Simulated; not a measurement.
# Two states of MgAlIrF₅

```yaml
crystal:
  lattice:
    - [0.00651, 0.00265, 3.77809]
    - [3.88203, -3.24191, 1.89343]
    - [3.85942, 3.22280, -1.88009]
  atoms:
    - { symbol: Ir, position: [0.99141, 0.01364, 0.98502] }
    - { symbol: Al, position: [0.00869, 0.51185, 0.49053] }
    - { symbol: F, position: [0.02075, 0.74281, 0.75480] }
    - { symbol: F, position: [0.99640, 0.25105, 0.25980] }
    - { symbol: F, position: [0.47309, 0.49927, 0.49245] }
    - { symbol: F, position: [0.70954, 0.79131, 0.21383] }
    - { symbol: F, position: [0.28957, 0.21438, 0.79071] }
    - { symbol: Mg, position: [0.26117, 0.42120, 0.05748] }
```

Single point with r2SCAN, with U_eff = 1.06 eV on Ir d, V = 1.46 eV between Ir d and F p within 2.334 Å (all-electron-ortho-atomic projectors). Cutoff 500 eV, PAW datasets, 6×4×4 (shifted by 0.5, 0.5, 0 steps) k mesh, cold filling (width 0.0126 eV). The cell carries a charge of -2 e on a uniform background.

State A: Ir1 up (collinear spin). State B: no moments (no spin polarisation).

Problem. Compare the two self-consistent states.

Solution. State A is lower by 21.3 meV an atom at zero smearing.

| state | free energy (meV/atom) | largest moment in a small sphere (μB) | net moment (μB/cell) | gap on mesh (eV) | pressure (GPa) | largest force (eV/Å) |
| --- | --- | --- | --- | --- | --- | --- |
| A | 0.0 | 0.44 | 0.87 | metal | n/a | 5.24 |
| B | 21.3 | 0.00 | 0.00 | metal | n/a | 5.32 |

Origin: a cell with a point defect, so it need not be a known compound. Caveats: the k mesh is coarse if the cell is a metal; atoms or cell far from equilibrium; charged cell with a uniform background; odd electron count without spin polarisation, so a magnetic state may lie lower.

Time and hardware: of two timed runs behind this (inputs of 8 atoms), the shorter needed 38 s of wall time and the longer 73 s, on one thread (processor not recorded). The program was a development build.
